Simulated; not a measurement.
Relaxing Zn2SeS

Level of theory: DFT PBE, scalar-relativistic, plane waves, PAW. Cutoff 420 eV, Γ-centred k mesh, Gaussian smearing, no spin polarisation in the final step.

Zn2SeS was placed on the chalcopyrite structure type (I-42d, No. 122), with S in place of Fe, Se in place of Cu, Zn in place of S, at a guessed volume.

```
CELL_PARAMETERS angstrom
-2.82574 2.82574 5.56839
2.82574 -2.82574 5.56839
2.82574 2.82574 -5.56839
ATOMIC_POSITIONS crystal
Zn 0.37500 0.38240 0.50740
Zn 0.61760 0.12500 0.99260
Zn 0.87500 0.86760 0.49260
Zn 0.13240 0.62500 0.00740
Se 0.00000 0.00000 0.00000
Se 0.75000 0.25000 0.50000
S 0.50000 0.50000 0.00000
S 0.25000 0.75000 0.50000
```

Steps on the 8×8×8 mesh (8 atoms). 4 of 5 steps are shown, and the free energy counts from the last. Trial steps that were taken back and renewals of the plane-wave basis can be among the rows.

| step | ΔF (meV/atom) | V (Å³/atom) | P (GPa) | largest force component (eV/Å) |
| --- | --- | --- | --- | --- |
| 1 | 6.7 | 22.23 | -1.09 | 0.370 |
| 2 | 1.2 | 21.98 | -0.49 | 0.171 |
| 3 | -0.2 | 21.77 | 0.05 | 0.001 |
| 5 | 0.0 | 21.79 | -0.01 | 0.001 |

A final relaxation ran on a 8×8×8 mesh. The relaxed crystal, I-42d (No. 122):

Space group I-42d (No. 122). a = 5.588 Å, b = 5.588 Å, c = 11.164 Å, α = 90.00°, β = 90.00°, γ = 90.00°
```
atom site symmetry x y z
  Zn    8d       .2.  0.2666  0.2500  0.1250
  Se    4a      -4..  0.0000  0.0000  0.0000
   S    4b      -4..  0.5000  0.5000  0.0000
```

- Volume per atom: 21.79 Å³
- Density: 4.61 g/cm³
- Energy over the elements: -0.762 eV/atom
- Gap on the 8×8×8 mesh: 1.54 eV

Formation energies are uncorrected and refer to the elements' standard structures at the same level.

The final run used a 8×8×8 mesh on its 8-atom cell and 0.02 eV smearing.

A structure relaxed within its symmetry needn't be a true minimum.

Cost: 2 runs of about 4.4 core-minutes in all, on Intel Xeon Platinum 8259CL (Skylake/Cascade Lake) (shared hosts).